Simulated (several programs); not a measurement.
# What each method gives for WSTe (Janus 2H monolayer)

WSTe (Janus 2H monolayer), relaxed with r2SCAN in the unnamed code, was computed with several methods. The sheet's in-plane cell has a = 3.362 Å, b = 3.362 Å (γ = 120.0°), and its outermost atoms lie 3.36 Å apart along the normal. Around W lie 3 S at 2.44 Å and 3 Te at 2.71 Å; around S lie 3 W at 2.44 Å; around Te lie 3 W at 2.71 Å. These are computed values for a spin-unpolarised cell that may be hypothetical; none is a measurement.

```cif
data_structure
_symmetry_space_group_name_H-M 'P 1'
_symmetry_Int_Tables_number 1
_cell_length_a 3.3623
_cell_length_b 3.3623
_cell_length_c 31.2656
_cell_angle_alpha 90.000
_cell_angle_beta 90.000
_cell_angle_gamma 120.000
_cell_volume 306.11
loop_
_atom_site_label
_atom_site_type_symbol
_atom_site_fract_x
_atom_site_fract_y
_atom_site_fract_z
_atom_site_occupancy
W1 W 0.33333 0.66667 0.29233 1
S1 S 0.66667 0.33333 0.33937 1
Te1 Te 0.66667 0.33333 0.23187 1
```
The sheet repeats along a and b alone.

Gaps and times are for a single point on this cell. Times are rough, from shared hosts (Arm Neoverse V1), and each method has its own mesh and cell size. PM7 (MOPAC), GFN1-xTB (tblite), GFN2-xTB (tblite) treat a cluster of cells at its zone centre, which samples few k points: where these miss a band edge, the gap comes out too large for that reason alone. Gaps from k meshes are read at a limited set of points (mesh, symmetry points, PBE's band edges), so each method's own least gap may be somewhat smaller. xTB and the PM methods were fitted mostly to molecules, and can miss a solid's gap by electronvolts. Minimal bases can be far off for gaps. Times of the plane-wave ladder aren't listed, since it ran on unlike processors and cards. GLLB-SC's gap includes the derivative discontinuity. d marks a direct gap, i an indirect one (no mark: not told apart), a dash a value that wasn't computed or didn't pass its checks.

```
                              method              kind  gap (eV)  atoms computed  processor time
                   GFN1-xTB (tblite)     tight binding      1.31         cluster               –
                   GFN2-xTB (tblite)     tight binding      0.63         cluster               –
light PBE (260 eV and a coarse mesh)  light plane-wave    1.17 i               3           4.8 s
                                 LDA         semilocal    1.13 i               3               –
                             PBE+SOC         semilocal    1.11 i               3               –
              PBE/single zeta (GPAW)       small basis    0.82 i               3               –
                                 PBE         semilocal    1.17 i               3               –
                               HSE06            hybrid    1.64 i               3               –
                                PBE0            hybrid    2.31 i               3               –
                             LC-ωPBE            hybrid    5.53 i               3               –
                        Hartree-Fock    exact exchange    6.00 d               3               –
                           HSE06+SOC            hybrid    1.57 i               3               –
                              r2SCAN         semilocal    1.26 i               3               –
                         PM7 (MOPAC)    semi-empirical      5.30         cluster               –
                      GLLB-SC (GPAW)   model potential      1.64               3               –
```

Against HSE06 (1.64 eV) and with closed or daggered gaps left aside, the nearest gap at the points sampled is that of GLLB-SC (GPAW) (0.00 eV) and the farthest that of Hartree-Fock (+4.36 eV). HSE06 is only a yardstick of convenience, and nearness to it can be luck.

Only the rows marked +SOC include spin-orbit coupling.
